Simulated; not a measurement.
Formation energy of EuN (rocksalt structure)

Computed with an electronic-structure code (plane waves, PAW, 500 eV cutoff): r²SCAN, scalar-relativistic, collinear spin, 12×12×12 k-mesh, Gaussian smearing of 0.05 eV. The datasets are the program's generated set soft_2.

The start was a prototype's sites filled with these elements; the Crystallography Open Database holds the compound in this structure.

Symmetry: Fm-3m, No. 225, cubic system. Conventional cell: a = 5.041 Å, b = 5.041 Å, c = 5.041 Å, α = 90.00°, β = 90.00°, γ = 90.00°. Eu (site symmetry m-3m) has 6 N at 2.52 Å as nearest neighbours. N (site symmetry m-3m) is surrounded by 6 Eu at 2.52 Å. (Shells end 15 % past the nearest neighbour.)

The elements were computed in their standard states (gases as isolated molecules) with the same datasets, cutoff and functional. The compound's run is ferromagnetic, with site spin moments Eu 6.24; N -0.46 μB. Total energies depend on the potentials used, so only differences within one code and one set of settings carry meaning.

Energy of the relaxed cell (2 atoms, smearing extrapolated to zero): -9167.225 eV. Elements, in eV/atom: Eu -8780.168, N -384.812.

Question: What is the formation energy?

Answer: [-9167.225 − (1 × -8780.168 + 1 × -384.812)] / 2 = -1.12 eV/atom, or -108 kJ per mole of atoms.

The value is for 0 K, without zero-point energy and without any correction for the binding of gas molecules. The functional's error in the binding of N₂ enters directly. A negative value shows stability against the elements alone, not against other compounds or structures.

Bader charges against formal ones: Eu +1.67 (+3), N −1.67 (−3). The cations give up 56 % of the formal charge; Bader charges stay under formal ones because the anions' density reaches into the cations' basins, the more so the higher the formal charge and the softer the anion.

Formal charges Eu³⁺, N³⁻ leave Eu³⁺ with an open 4f⁶ shell. Nothing in this functional splits the part-filled shell enough, so f states lie at the Fermi level.

Without a U the 4f levels of Eu lie too near the Fermi level, so their share of the states there, and what hangs on it, is overstated. For elements this heavy, spin–orbit coupling would shift levels and gaps; it isn't included here. The run wasn't fully tested for a lower electronic state. Site moments are of spin, integrated over atomic spheres. For an f⁶ shell, the formal count of Eu here, Hund's rules give L = S = 3 and J = 0, a non-magnetic ion. Spin-polarised DFT, with or without U, favours a large spin moment instead, a known failure, so moments and magnetic energies here aren't predictions.

Timing: the r2SCAN single point behind this (2 atoms in its input) took 76 s on 2 threads of Arm Neoverse V1, with a peak memory of 1.1 GiB. The command was `dft run input.yaml --threads 2 --pin off --max-ram 2662MiB --backend cpu --events-out ev --progress --plain --runs-dir out`. The host was shared, so the time is rough. The program was a development build.
